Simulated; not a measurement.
Computed with DFT PBE, scalar-relativistic, plane waves, PAW. Settings: cutoff 420 eV, Γ-centred meshes spaced at most about 0.3 Å⁻¹, and about 0.25 Å⁻¹ or finer for metals (2π included), Gaussian smearing. No spin polarisation.

Each guess is relaxed in cell and atoms at zero pressure, on a coarse mesh first where it starts far from rest and then on a converged one. The steps can't lower the symmetry of the start, but it can rise. Energies are static (0 K, no zero-point motion).

Two unrelaxed guesses for LiSnH₃:

Guess 1.

```cif
data_structure
_symmetry_space_group_name_H-M 'P6_3/mmc'
_symmetry_Int_Tables_number 194
_cell_length_a 6.2638
_cell_length_b 6.2638
_cell_length_c 5.2616
_cell_angle_alpha 90.000
_cell_angle_beta 90.000
_cell_angle_gamma 120.000
_cell_volume 178.78
loop_
_atom_site_label
_atom_site_type_symbol
_atom_site_symmetry_multiplicity
_atom_site_Wyckoff_symbol
_atom_site_fract_x
_atom_site_fract_y
_atom_site_fract_z
_atom_site_occupancy
Li1 Li 2 a 0.00000 0.00000 0.00000 1
Sn1 Sn 2 d 0.33333 0.66667 0.75000 1
H1 H 6 h 0.83333 0.66667 0.75000 1
```

Guess 2.

```cif
data_structure
_symmetry_space_group_name_H-M 'P4/nmm:1'
_symmetry_Int_Tables_number 129
_cell_length_a 6.0813
_cell_length_b 6.0813
_cell_length_c 4.3002
_cell_angle_alpha 90.000
_cell_angle_beta 90.000
_cell_angle_gamma 90.000
_cell_volume 159.03
loop_
_atom_site_label
_atom_site_type_symbol
_atom_site_symmetry_multiplicity
_atom_site_Wyckoff_symbol
_atom_site_fract_x
_atom_site_fract_y
_atom_site_fract_z
_atom_site_occupancy
Li1 Li 2 c 0.50000 0.00000 0.01692 1
Sn1 Sn 2 b 0.00000 0.00000 0.50000 1
H1 H 4 d 0.75000 0.75000 0.00000 1
H2 H 2 c 0.50000 0.00000 0.50000 1
```

**Question.** Which guess leads to the lower structure, and by how much?

**Answer.** Guess 2 ends lower, by 32 meV/atom. Guess 1: P6_3/mmc at 17.9 Å³/atom → P6_3/mmc (hexagonal perovskite (2H) type) at 10.0 Å³/atom; Guess 2: P4/nmm at 15.9 Å³/atom → Pm-3m (cubic perovskite type) at 10.0 Å³/atom. Counting H atoms around Li and Sn (those within 1.25 times the shortest such distance or 1.15 times the sum of covalent radii; the shortest distance is added where it is long for a bond), the end of guess 1 and the end of guess 2 both have Li 6, Sn 12 from 2.6 Å. End of guess 1. Conventional cell: a = 5.100 Å, c = 4.430 Å. Li is surrounded by 6 H at 1.90 Å and 2 Li at 2.22 Å; around Sn lie 12 H at 2.55–2.62 Å; around H lie 2 Li at 1.90 Å, 2 H at 2.42 Å and 4 Sn at 2.55–2.62 Å. End of guess 2. Conventional cell: a = 3.683 Å. Li has 6 H at 1.84 Å; around Sn lie 12 H at 2.60 Å; around H lie 2 Li at 1.84 Å, 4 Sn at 2.60 Å and 8 H at 2.60 Å.

Ends held by symmetry can be saddle points. Even the lowest of the cells shown lies +0.25 eV/atom against the elements. With hydrogen, zero-point motion can shift such differences by 10 meV/atom or more. Some structure types and database cells were kept out of the candidates from the start, so a known form may be missing.
